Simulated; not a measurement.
Fluorite MgBr2, relaxed with r2SCAN: the symmetry is Fm-3m (No. 225, cubic); conventional cell a = 6.803 Å, 26.23 Å³ an atom. Around Mg lie 8 Br at 2.95 Å; around Br lie 4 Mg at 2.95 Å. One-shot G0W0@PBE on a 4×4×4 mesh (contour deformation, no spin-orbit coupling), from a PBE gap of 1.776 eV over the mesh points (the G0W0 gap is indirect on the mesh); the number N of bands summed and the screening cutoff rise together. No spin polarisation. The prototype was imposed, so other structures may be more stable.

```tsv
N	cutoff (eV)	1000/N	G0W0 gap (eV)
190	100	5.263	3.306
443	180	2.257	3.501
```

Lay a straight line in 1000/N through these rows.
The slope is -0.0649 eV per unit of 1000/N and the intercept 3.647 eV.

Predict the gap at N = 849 (260 eV).
3.647 + (-0.0649) × 1.178 = 3.571 eV; the run gives 3.570 eV, -0.001 eV from the line.

With that run's result added, what limit do the last two rows suggest?
Their slope is (3.570 − 3.501)/(1.178 − 2.257) = -0.0639, which meets 1/N = 0 at 3.65 eV, against 3.647 eV from the first line. The two lines nearly agree; the k mesh isn't extrapolated.

The runs are scalar-relativistic, without spin-orbit coupling.

Timing: 3 timed runs behind this (inputs of 3 atoms) needed 13 to 24 s of wall time each, on one NVIDIA H100 GPU, with 2 threads of AMD EPYC 7R13 (Zen 3). The hosts were shared, and the program was a development build.
